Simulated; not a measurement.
All numbers below come from DFT PBE, scalar-relativistic, plane waves, PAW. Settings: cutoff 420 eV, Γ-centred meshes spaced at most about 0.3 Å⁻¹ (2π included), Gaussian smearing. No spin polarisation.

All energies are static (0 K, no zero-point motion).

Two forms of ZnCd2Te3 were relaxed alike.

A.

```yaml
crystal:
  lattice:
    - [-2.28239, 2.28239, 9.76703]
    - [2.28239, -2.28239, 9.76703]
    - [2.28239, 2.28239, -9.76703]
  atoms:
    - { symbol: Zn, position: [0.50000, 0.50000, 0.00000] }
    - { symbol: Cd, position: [0.83734, 0.83734, 0.00000] }
    - { symbol: Cd, position: [0.16266, 0.16266, 0.00000] }
    - { symbol: Te, position: [0.57486, 0.07486, 0.50000] }
    - { symbol: Te, position: [0.25000, 0.75000, 0.50000] }
    - { symbol: Te, position: [0.92514, 0.42514, 0.50000] }
```

B.

```yaml
crystal:
  lattice:
    - [-2.28213, 6.86248, 3.24070]
    - [2.28213, -6.86248, 3.24070]
    - [2.28213, 6.86248, -3.24070]
  atoms:
    - { symbol: Zn, position: [0.00034, 0.00034, 0.00000] }
    - { symbol: Cd, position: [0.33701, 0.00087, 0.33614] }
    - { symbol: Cd, position: [0.66473, 0.00087, 0.66386] }
    - { symbol: Te, position: [0.77373, 0.27373, 0.50000] }
    - { symbol: Te, position: [0.39684, 0.23709, 0.15974] }
    - { symbol: Te, position: [0.07735, 0.23709, 0.84026] }
```

Question: Which would you expect to be lower, and how large is the difference?

Answer: B is lower, by 4 meV/atom. A has Zn and Cd ordered on zinc blende sites, space group I-4m2 (No. 119), 33.9 Å³/atom and a gap of 0.66 eV on its mesh; B has Zn and Cd ordered on zinc blende sites, space group Imm2 (No. 44), 33.8 Å³/atom and a gap of 0.67 eV. Counting Te atoms around Cd and Zn (those within 1.25 times the shortest such distance or 1.15 times the sum of covalent radii, 1.27 where that leaves under three), A and B both have Zn 4, Cd 4. Both come from invented guesses.

These runs have no spin–orbit coupling, which can matter for Te. Kohn–Sham gaps at this level usually fall short of measured ones. The missing spin–orbit coupling can work the other way here. Cells relaxed within their symmetry can be saddle points.
